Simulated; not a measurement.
# Structure relaxation of Hg2As3Br

Level of theory: DFT PBE, scalar-relativistic, plane waves, PAW. Cutoff 420 eV, Γ-centred k mesh, Gaussian smearing, no spin polarisation in the final step.

Hg2As3Br was placed on the sites of a reported ScCo3B2 cell (P6/mmm, No. 191), with Br in place of Sc, Hg in place of B, As in place of Co, at a guessed volume.

```
Hg As Br
1.0
     6.66321    0.00000    0.00000
    -3.33161    5.77051    0.00000
     0.00000    0.00000    4.05735
Hg As Br
2 3 1
Cartesian
  0.0000 3.8470 0.0000
  3.3316 1.9235 0.0000
  3.3316 0.0000 2.0287
  1.6658 2.8853 2.0287
  -1.6658 2.8853 2.0287
  0.0000 0.0000 0.0000
```

Steps on the 6×6×10 mesh (6 atoms). 10 of 12 steps are shown, and the free energy counts from the last. Trial steps that were taken back and renewals of the plane-wave basis can be among the rows.

```tsv
step	ΔF (meV/atom)	V (Å³/atom)	P (GPa)
1	154.6	26.00	-0.30
2	101.0	25.59	-0.59
3	44.8	24.51	0.28
4	18.4	24.33	-0.32
5	11.6	23.35	1.30
6	9.8	23.89	-0.31
8	4.1	23.80	0.42
9	1.8	23.83	0.25
10	0.1	23.86	0.18
12	0.0	23.95	-0.03
```

Steps on the 12×12×8 mesh (6 atoms). 5 of 6 steps are shown, and the free energy counts from the last.

| step | ΔF (meV/atom) | V (Å³/atom) | P (GPa) |
| --- | --- | --- | --- |
| 1 | 2.4 | 23.95 | -0.22 |
| 2 | 1.9 | 23.83 | 0.06 |
| 3 | 0.5 | 23.63 | 0.65 |
| 4 | 0.1 | 23.82 | 0.16 |
| 6 | 0.0 | 23.90 | 0.02 |

A final relaxation ran on a 12×12×8 mesh. The relaxed crystal, P6/mmm (No. 191):

```cif
data_structure
_symmetry_space_group_name_H-M 'P6/mmm'
_symmetry_Int_Tables_number 191
_cell_length_a 5.6095
_cell_length_b 5.6095
_cell_length_c 5.2630
_cell_angle_alpha 90.000
_cell_angle_beta 90.000
_cell_angle_gamma 120.000
_cell_volume 143.42
loop_
_atom_site_label
_atom_site_type_symbol
_atom_site_symmetry_multiplicity
_atom_site_Wyckoff_symbol
_atom_site_fract_x
_atom_site_fract_y
_atom_site_fract_z
_atom_site_occupancy
Hg1 Hg 2 c 0.33333 0.66667 0.00000 1
As1 As 3 g 0.50000 0.00000 0.50000 1
Br1 Br 1 a 0.00000 0.00000 0.00000 1
```

```
Volume per atom          : 23.90 Å³
Density                  : 8.17 g/cm³
Energy over the elements : 0.30 eV/atom
Gap on the 12×12×8 mesh  : 0 eV (a metal)
```

Formation energies are uncorrected and refer to the elements' standard structures at the same level.

The final run used a 12×12×8 mesh on its 6-atom cell and 0.10 eV smearing. For metals, differences of a few meV/atom aren't resolved. Spin–orbit coupling is left out.

A structure relaxed within its symmetry needn't be a true minimum.

Cost: 6 timed runs behind this took 5.3 s to 4.7 min of wall time each (median 14 s), on one thread of Arm Neoverse V2 (where recorded). Of these: PBE single point, 5.3 s; PBE cell relaxation (2 runs), 4.7 min each. Launch command of the longest: `dft run input.yaml --threads 1 --pin off --max-ram 2560MiB --backend cpu --events-out ev --progress --plain --runs-dir out`. The times give a sense of scale, and aren't a controlled comparison. Some hosts were shared with other jobs. The program was a development build.
